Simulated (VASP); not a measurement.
Ta3N4 (a cell with a defect): relaxation of cell and atoms with PBE

The system is Ta3N4 (a cell with a defect).

```
Ta N
1.0
     4.40000    0.00000    0.00000
     0.00000    4.40000    0.00000
     0.00000    0.00000    4.40000
Ta N
3 4
Direct
  0.00000 0.50000 0.50000
  0.50000 0.00000 0.50000
  0.50000 0.50000 0.00000
  0.50000 0.50000 0.50000
  0.50000 0.00000 0.00000
  0.00000 0.50000 0.00000
  0.00000 0.00000 0.50000
```

The cell was built by a generator and needn't be a form met in nature.

```yaml
Program: VASP 6.6.1
Task: relaxation of cell and atoms
Functional: PBE
Potentials_or_basis: VASP PAW PBE potentials, release 64 (Ta_pv, N)
Cutoff: 600 eV
k_mesh: 10 × 10 × 10
Occupations: methfessel-paxton, width 0.2 eV
Spin: no spin polarisation
Further_INCAR_settings: ALGO = Normal; EDIFF = 1e-07; IBRION = 2; EDIFFG = -0.01; NSW = 40; ISIF = 3
```

The relaxed volume is 11.35 Å³/atom. The relaxed cell is a = 4.299 Å, b = 4.299 Å, c = 4.299 Å, α = 90.00°, β = 90.00°, γ = 90.00°, the space group after relaxing (to 0.05 Å) is Pm-3m (No. 221) and the energy gained by relaxing is 51.8 meV/atom. The ionic steps are 7. The pressure after relaxing is 0.0 GPa and the band gap on the k mesh is none (metal or under the smearing width).

Step by step:
| step | energy change (eV) | largest force (eV/Å) | pressure (GPa) | volume (Å³) |
| --- | --- | --- | --- | --- |
| 1 | 0.0000 | 0.0000 | -18.93 | 85.18 |
| 2 | 1.5120 | 0.0000 | 63.53 | 68.66 |
| 3 | -0.3613 | 0.0000 | -1.09 | 79.71 |
| 4 | -0.3623 | 0.0000 | -0.20 | 79.48 |
| 5 | -0.3623 | 0.0000 | 0.24 | 79.37 |
| 6 | -0.3622 | 0.0000 | -0.44 | 79.54 |
| 7 | -0.3623 | 0.0000 | 0.01 | 79.43 |

Final structure:
```
Ta N
1.0
     4.29861    0.00000    0.00000
     0.00000    4.29861    0.00000
     0.00000    0.00000    4.29861
Ta N
3 4
Direct
  0.00000 0.50000 0.50000
  0.50000 0.00000 0.50000
  0.50000 0.50000 0.00000
  0.50000 0.50000 0.50000
  0.50000 0.00000 0.00000
  0.00000 0.50000 0.00000
  0.00000 0.00000 0.50000
```

Levels at points of the mesh, in eV from the Fermi level:
| k point | band 23 | band 24 | band 25 | band 26 | band 27 | band 28 | band 29 | band 30 |
| --- | --- | --- | --- | --- | --- | --- | --- | --- |
| (0.00, 0.00, 0.00) | -2.64 | -2.64 | -2.64 | -1.44 | -1.44 | -1.44 | 0.60 | 0.60 |
| (0.50, 0.00, 0.00) | -2.83 | -2.80 | -2.80 | -2.60 | -0.29 | 1.06 | 1.06 | 1.23 |
| (0.50, 0.50, 0.00) | -4.46 | -4.46 | -0.87 | 0.89 | 1.21 | 1.55 | 1.55 | 1.81 |
| (0.50, 0.50, 0.50) | -6.50 | -1.89 | -1.89 | 2.55 | 2.55 | 2.55 | 2.76 | 2.76 |

It took 2.4 min on 4 MPI ranks on AMD EPYC 9R45 (Zen 5) (shared host), peak memory 0.3 GiB a rank.

Spin-orbit coupling is left out, which matters for the levels of Ta.
